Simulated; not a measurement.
From three elastic constants to directional properties of AlAs

Theory: DFT PBE0, scalar-relativistic, plane waves, PAW. Cutoff 420 eV, 6×6×6 k-points (Γ-centred), fixed occupations. No spin polarisation.

The cell is fixed (symmetry leaves no force on the atoms) and stands under -0.1 GPa:
```
CELL_PARAMETERS angstrom
0.00000 2.84100 2.84100
2.84100 0.00000 2.84100
2.84100 2.84100 0.00000
ATOMIC_POSITIONS crystal
Al 0.00000 0.00000 0.00000
As 0.25000 0.25000 0.25000
```

The cell is the ideal cubic zincblende prototype.

With ions relaxed, on the cubic axes: C11 = 117.5, C12 = 55.7, C44 = 57.5 GPa. The density is 3.690 g/cm³.

Question: Is the crystal stable against strain, and how anisotropic is it?

Answer: Born's conditions hold: C11 + 2C12 = 228.9, C11 − C12 = 61.8 and C44 = 57.5 GPa are all positive. B = (C11 + 2C12)/3 = 76.3 GPa. The two shear moduli are C44 and C′ = (C11 − C12)/2 = 30.9 GPa, so Zener's ratio is A = C44/C′ = 1.86: the tetragonal shear C′ is the soft one, as in many fcc and bcc metals and zincblende crystals. The Cauchy pressure C12 − C44 is -1.8 GPa; it would vanish for pair forces between atoms on inversion centres at zero pressure, and here it is small.

Question: Give the sound speeds along the three symmetry directions.

Answer: The Christoffel equation gives ρv² for each branch:
```
direction branch                    ρv²    GPa v (m/s)
    [100]              L                    C11  117.5     5644
    [100]         T (×2) C44   57.5     3947
    [110]              L   (C11 + C12 + 2C44)/2  144.1     6249
    [110]   T, u ∥ [001]                    C44   57.5     3947
    [110]  T, u ∥ [1-10]          (C11 − C12)/2   30.9     2894
    [111]              L  (C11 + 2C12 + 4C44)/3  153.0     6438
    [111]         T (×2) (C11 − C12 + C44)/3   39.8     3283
```

In a piezoelectric crystal some branches stiffen further, which is left out.

Question: How does Young's modulus depend on direction?

Answer: Inverting gives S11 = 12.242, S12 = -3.937, S44 = 17.397 TPa⁻¹. Along a unit vector (l, m, n), 1/E = S11 − 2(S11 − S12 − S44/2)(l²m² + m²n² + n²l²), where the last bracket is 0, 1/4 and 1/3 for [100], [110] and [111]: E = 82, 118 and 138 GPa. With A > 1 the body diagonal is stiffest. For a film on (001), the biaxial modulus is C11 + C12 − 2C12²/C11 = 120 GPa and the normal strain is −2C12/C11 = -0.95 times the in-plane one.

Cost: 2 runs of about 49 core-minutes in all, on Intel Xeon Platinum 8375C (Ice Lake) (shared hosts).

AlAs resists a change of bond length far more than a change of bond angle, and this sets its elastic anisotropy. In a small volume-conserving tetragonal strain, the tetrahedral bonds keep their length to first order and only their angles change, so C′, at 30.9 GPa, measures mainly the angular stiffness of the directional sp³ bonds. The shear behind C44 also stretches and compresses bonds. The shift of the two sublattices against each other relieves part of that cost, but C44 still stays well above C′. Young's modulus is largest along [111] for the same reason, since one set of bonds lies along the load, whereas a load along [100] can be taken up largely by bond bending.

The small Cauchy pressure is no sign of central pair forces: the atoms of zincblende don't sit on inversion centres, and without angular forces the open tetrahedral network would have no resistance to shear. The positive moduli establish stability against small homogeneous strains, but not against short-wavelength phonons or transformation to another structure.
